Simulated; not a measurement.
Method: DFT PBE, scalar-relativistic, plane waves, PAW. Several structures of La4ZrO were relaxed, and the powder pattern of one of them was computed from 10° to 70° in 2θ (λ = 1.5406 Å; lines under 1 % are left out).

Cu Kα1 powder pattern (kinematic, no thermal factors).
2θ (°) (relative intensity): 18.44 (47), 19.11 (7), 26.68 (10), 27.15 (100), 31.03 (21), 33.02 (45), 37.39 (15), 38.77 (38), 41.69 (19), 43.26 (21), 43.57 (2), 46.81 (30), 47.68 (4), 49.35 (3), 50.46 (6), 54.95 (19), 55.99 (13), 57.23 (3), 58.24 (7), 59.47 (8), 61.14 (5), 63.31 (18), 64.46 (1), 64.69 (2), 65.40 (5), 66.56 (12), 69.27 (9), 69.92 (4)

Problem. Which structure gives it?
A.

```
La Zr O
1.0
     0.00000    5.10959    5.10959
     5.10959    0.00000    5.10959
     5.10959    5.10959    0.00000
La Zr O
4 1 1
Cartesian
  6.3525 3.8667 3.8667
  3.8667 6.3525 3.8667
  3.8667 3.8667 6.3525
  6.3525 6.3525 6.3525
  0.0000 0.0000 0.0000
  7.6644 7.6644 7.6644
```

B.

```
La Zr O
1.0
    -3.28209    3.28209    4.80687
     3.28209   -3.28209    4.80687
     3.28209    3.28209   -4.80687
La Zr O
4 1 1
Direct
  0.71210 0.71210 0.00000
  0.28790 0.28790 0.00000
  0.75000 0.25000 0.50000
  0.25000 0.75000 0.50000
  0.00000 0.00000 0.00000
  0.50000 0.50000 0.00000
```

C.

```
La Zr O
1.0
     6.39200    0.00000    0.00000
    -3.19600    5.53563    0.00000
     0.00000    0.00000    5.43013
La Zr O
4 1 1
Direct
  0.33333 0.66667 0.00000
  0.67630 0.83815 0.50000
  0.16185 0.83815 0.50000
  0.16185 0.32370 0.50000
  0.00000 0.00000 0.00000
  0.66667 0.33333 0.00000
```

Solution. B. Its strongest line, at 2θ = 27.15°, has d = λ/(2 sin θ) = 3.282 Å and is the (2 0 0) reflection of the conventional I4/mmm cell with a = 6.564 Å, c = 9.614 Å. The others have their strongest lines at 29.0° (A); 36.4° (C).

The cells needn't be stable.
